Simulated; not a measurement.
# Equation of state of rhenium, fcc

Method: DFT, BLYP, plane waves (420 eV) with PAW, scalar-relativistic. (PAW data from PBE, frozen cores regenerated.)

The cell is scaled uniformly from the relaxed one, with fractional coordinates and shape fixed. Energies are extrapolated to zero smearing, pressures are those at the given smearing. Magnetic state: spin not included.

| V (Å³/atom) | E − E₀ (meV/atom) | P (GPa) |
| --- | --- | --- |
| 13.717 | 284.0 | 54.93 |
| 14.341 | 116.0 | 32.50 |
| 14.964 | 26.5 | 14.50 |
| 15.588 | -0.1 | 0.07 |
| 16.211 | 23.7 | -11.47 |
| 16.835 | 87.7 | -20.67 |
| 17.458 | 183.7 | -27.96 |

(1) Fit a third-order Birch-Murnaghan equation.

Results:

(1) V₀ = 15.58 Å³/atom, B₀ = 322 GPa, B₀′ = 4.5.

Timing: 7 timed runs behind this (BLYP equation of state) took 0.46 to 0.69 s of wall time each (median 0.54 s), on 2 threads of Intel Xeon 6975P-C (Granite Rapids). The hosts were shared with other jobs. The program was a development build.
